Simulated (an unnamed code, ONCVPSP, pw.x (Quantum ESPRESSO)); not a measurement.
## protactinium (fcc): variants of one ONCV potential in the solid

```json
{
  "Element": "Pa (Z = 91)",
  "Generator": "ONCVPSP 4.0.1.1 (patched build)",
  "Type": "optimised norm-conserving Vanderbilt (ONCV)",
  "Functional": "PBE",
  "Relativity": "scalar-relativistic",
  "Frozen core": "[Xe] 4f14 5d10",
  "Valence charge": "13",
  "Reference configuration": "5f2 6s2 6p6 6d1 7s2",
  "Partial waves": "6s+7s: rc 2.45 bohr, ncon 3, nbas 7, qcut 3.7 1/bohr, 2 projectors; 6p: rc 2.15 bohr, ncon 4, nbas 9, qcut 3.7 1/bohr, 2 projectors, debl 2.6 Ha; 6d: rc 3.05 bohr, ncon 4, nbas 9, qcut 2.7 1/bohr, 2 projectors, debl 0.7 Ha; 5f: rc 2.00 bohr, ncon 3, nbas 8, qcut 8.7 1/bohr, 2 projectors, debl 1.7 Ha",
  "Local potential": "polynomial inside 2.00 bohr (lpopt 5, dvloc0 0 Ha)",
  "Core correction": "polynomial model core, fcfact 0.75"
}
```

Crystal test: fcc Pa in pw.x 7.5, no spin, 12³ k-points, Fermi–Dirac smearing 0.01 Ry, cutoffs set for each file from its atomic test. The reference is all-electron LAPW (unnamed code) with the same functional, mesh and smearing; V0 and B0 come from Birch–Murnaghan fits to the pressures at five volumes. Errors are pseudo minus all-electron; Δ is the rms difference of the E(V) curves that follow from these fits, minima aligned, over ±6 % about the mean V0. Mesh and smearing are coarse, so the numbers serve the comparison and aren't converged zero-temperature values; the lattice is a test structure that the element need not adopt.

All-electron: a0 = 4.665 Å (V0 = 25.38 Å³/atom), B0 = 92.7 GPa.

Base: Atomic configuration tests: 2 of 4 tests not solved or not reliable.

1 further variants are left out: they gave no file fit for a test, a broken result, the same result as the base, or pressures whose basis-set error rivals the error shown.

| change | cutoffs (Ry) | pw.x | a0 (Å) | a0 error (%) | B0 error (%) | Δ (meV/atom) | mean pressure error (GPa) |
| --- | --- | --- | --- | --- | --- | --- | --- |
| base | 130/520 | converged | 4.670 | +0.11 | -1.7 | 1.7 | +0.29 |
| core correction polynomial model core, fcfact 0.58 | 130/520 | converged | 4.670 | +0.11 | -1.6 | 1.7 | +0.29 |

Task: Give the row for: core correction Teter function, fcfact 1.5, rcfact 1.1.

Result: pw.x: converged; mean pressure error (GPa): +0.53; a0 (Å): 4.674; a0 error (%): +0.19; B0 error (%): -1.2; Δ (meV/atom): 2.9.

Run times: 3 of the runs behind this (ONCVPSP) took 8.2 s of wall time each, on one thread of Arm Neoverse N1. Launch command: `oncvpsp.x < Pa.dat > Pa.out`. The hosts were shared with other jobs.
